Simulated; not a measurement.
**Charge transition levels of Cu started on a Si site in α-quartz SiO2**

Supercell of 72 atoms (a = 9.902 Å, b = 9.902 Å, c = 10.886 Å, α = 90.00°, β = 90.00°, γ = 120.00°), the single k point (¼, ¼, ¼) without its symmetry partners, the program with PAW and plane waves, without spin–orbit coupling. Each charge state was relaxed with PBEsol; other functionals are single points on PBEsol atoms; where several starts ran, each row takes the lowest. The valence top and gap of the host come from its small cell on a dense mesh, with the band extrema sought between the mesh points, lined up by the mean potential. Energies hold the monopole and alignment terms (assumed dielectric constant 4.5) and put the Fermi level at the host's valence top.

PBEsol (host gap 5.72 eV):

```
charge  energy less that of q = +1 (eV)  moment (μB)  nearest atoms to the placed atom or the middle of the vacant sites (Å)
   +1*                            0.000          4.0                                          O 1.80, O 1.80, O 1.80, O 1.81
     0                           -0.115          3.0                                          O 1.79, O 1.79, O 1.81, O 1.81
    −1                            1.436          2.0                                          O 1.83, O 1.83, O 1.84, O 1.84
    −2                            5.113          1.0                                          O 1.87, O 1.87, O 1.93, O 1.94
    −3                           11.510  0 (no spin)                                          O 1.88, O 1.88, O 2.11, O 2.29
```

(1) Where do the PBEsol transition levels lie? A level (q/q′) is [E(q′) − E(q)]/(q − q′).

HSE06 (host gap 7.67 eV):

```tsv
charge	energy less that of q = +1 (eV)	moment (μB)	nearest atoms to the placed atom or the middle of the vacant sites (Å)
+1	0.000	4.0	O 1.80, O 1.80, O 1.80, O 1.81
0	0.281	3.0	O 1.79, O 1.79, O 1.81, O 1.81
−1	2.259	2.0	O 1.83, O 1.83, O 1.84, O 1.84
−2	6.580	1.0	O 1.87, O 1.87, O 1.93, O 1.94
−3	14.985	0 (no spin)	O 1.88, O 1.88, O 2.11, O 2.29
```

(2) Where do the HSE06 transition levels lie? A level (q/q′) is [E(q′) − E(q)]/(q − q′).

(3) By HSE06 the formation energies against the elements at the valence top are 11.28 eV (q = +1), 11.56 eV (q = 0), 13.55 eV (q = −1), 17.86 eV (q = −2), 26.27 eV (q = −3). Which of these states is stable with the Fermi level 1.92 eV above the valence top?

* the charge sits partly or wholly in a band of the host, so this cell can't place a level with this state, and a match or miss with it says little.

A level within a few tenths of an eV of an edge may be shallow, or near the edge only because that functional's gap is too small. A cell of this size at one k point can't place a shallow carrier.

Semilocal functionals tend to spread a hole or an electron that a hybrid traps, and a hybrid on PBEsol atoms lacks the distortion that traps it.

Each state relaxed from few starts and may have missed a lower structure; the structure can change with the charge, also beyond the atoms listed.

The alignment term reaches 0.56 eV here, and the levels are uncertain by a good part of that.

By PBEsol the host's top filled band at this k point lies 0.05 eV below the valence top and its lowest empty band 0.81 eV above the conduction edge. A charge in those bands shifts the levels by as much, and the point-charge term doesn't apply to it.

A level outside the gap means that one of its two charge states isn't stable for a Fermi level in the gap, in this cell.

## Answers

(1) Among the charges computed, from the valence top: (+1/0) at -0.11 eV (with a starred state), below the gap; (0/−1) at 1.55 eV; (−1/−2) at 3.68 eV; (−2/−3) at 6.40 eV, above the gap.

(2) Among the charges computed, from the valence top: (+1/0) at 0.28 eV; (0/−1) at 1.98 eV; (−1/−2) at 4.32 eV; (−2/−3) at 8.40 eV, above the gap.

(3) E(q) + q·E_F gives 13.20 eV (q = +1), 11.56 eV (q = 0), 11.63 eV (q = −1), 14.02 eV (q = −2), 20.51 eV (q = −3), so q = 0.

Copper on the silicon site acts as a deep acceptor that can take up two electrons within the gap. With HSE06, the (0/−1) level lies low in the gap and (−1/−2) near the middle. The moments of the neutral, −1 and −2 states match formal d7, d8 and d9 counts in a tetrahedral field, though strong Cu–O covalency probably puts much of the hole density on oxygen. Electrons added to the neutral centre enter t2 orbitals that are antibonding towards oxygen, so the Cu–O bonds lengthen; between +1 and neutral they barely change. Repulsion within the compact, weakly screened d–p shell helps to keep the successive levels far apart.

The third electron is not held for any Fermi level in the gap, so formal Cu(I), familiar in silica glasses, isn't supported at this site. At the Fermi level asked about, the neutral and −1 states are too close in energy for a firm choice. Whether copper would prefer an interstitial site remains open.

Wall-clock times, where recorded: PBEsol single point (5 runs), 1.5 to 27 s each on 2 to 8 threads, plus one NVIDIA GB300 GPU for 2 of the runs; PBEsol relaxation (5 runs, 72 atoms), 6.3 to 18 s each on one NVIDIA GB200 or GB300 GPU, with 8 threads; HSE06 single point (10 runs), 3.9 s to 23 min each on 2 to 8 threads, plus one NVIDIA GB200 or GB300 GPU for 6 of the runs. They ran on 2 to 8 threads of Arm Neoverse V2 (where recorded), plus one NVIDIA GB200 or GB300 GPU for 13 of the runs. The times give a sense of scale, and aren't a controlled comparison. Some machines were shared, so the times are rough. The program was a development build.
